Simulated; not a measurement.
Theory: DFT PBE, scalar-relativistic, plane waves, PAW. All cells share a 420 eV cutoff and Γ-centred k meshes spaced at most about 0.3 Å⁻¹ (about 0.25 or finer for metals, 2π included). No spin polarisation in the final relaxations.

These are static total energies at zero pressure.

Two forms of Zr2GaTeSe were relaxed alike.

A. Space group P-6m2 (No. 187), hexagonal, a = 5.109 Å, c = 5.751 Å. Around Zr on its first site lie 2 Te at 2.88 Å, 3 Se at 2.95 Å and 3 Zr at 2.95 Å; around Zr on its second site lie 2 Ga at 2.88 Å, 3 Se at 2.95 Å and 3 Zr at 2.95 Å; around Ga lie 2 Zr at 2.88 Å and 3 Te at 2.95 Å; Te is surrounded by 2 Zr at 2.88 Å and 3 Ga at 2.95 Å; Se is surrounded by 6 Zr at 2.95 Å.

B. Space group P6mm (No. 183), hexagonal, a = 4.663 Å, c = 8.315 Å. Zr is surrounded by 3 Zr at 2.69 Å, 3 Ga at 3.02 Å and 3 Se at 3.05 Å; Ga has 1 Te at 2.58 Å, 1 Se at 2.80 Å and 6 Zr at 3.02 Å; around Te lie 1 Ga at 2.58 Å and 1 Se at 2.93 Å; Se is surrounded by 1 Ga at 2.80 Å, 1 Te at 2.93 Å and 6 Zr at 3.05 Å.

Question: Which is lower in energy, and by how much?

Answer: A is lower, by 0.41 eV/atom. A has space group P-6m2 (No. 187), 26.0 Å³/atom and no gap on its mesh; B has space group P6mm (No. 183), 31.3 Å³/atom and no gap. Counting Se or Te atoms around Ga and Zr (for each partner element, those within 1.25 times its shortest distance or 1.15 times the sum of covalent radii, where it is the nearest in units of that sum or under 1.3; a plus sign parts groups by distance over the sum of covalent radii; a slash parts the counts of unlike sites), A has Zr 3/5, Ga 3 and B has Zr 3, Ga 1+1. The denser one is the lower, and pressure would at first widen the difference. Both come from invented guesses. A third cell relaxed alike, in P3m1, lies 0.73 eV/atom below the lower of the two.

These runs have no spin–orbit coupling, which can matter for Te. Cells relaxed within their symmetry can be saddle points.

Cost: 3 of the runs behind this (PBE cell relaxation; inputs of 5 atoms) took 6.6 to 11 min of wall time each, on one thread of Arm Neoverse N1. Launch command: `dft run input.yaml --threads 1 --pin off --max-ram 2560MiB --backend cpu --events-out ev --progress --plain --runs-dir out`. The hosts were shared with other jobs. The program was a development build.
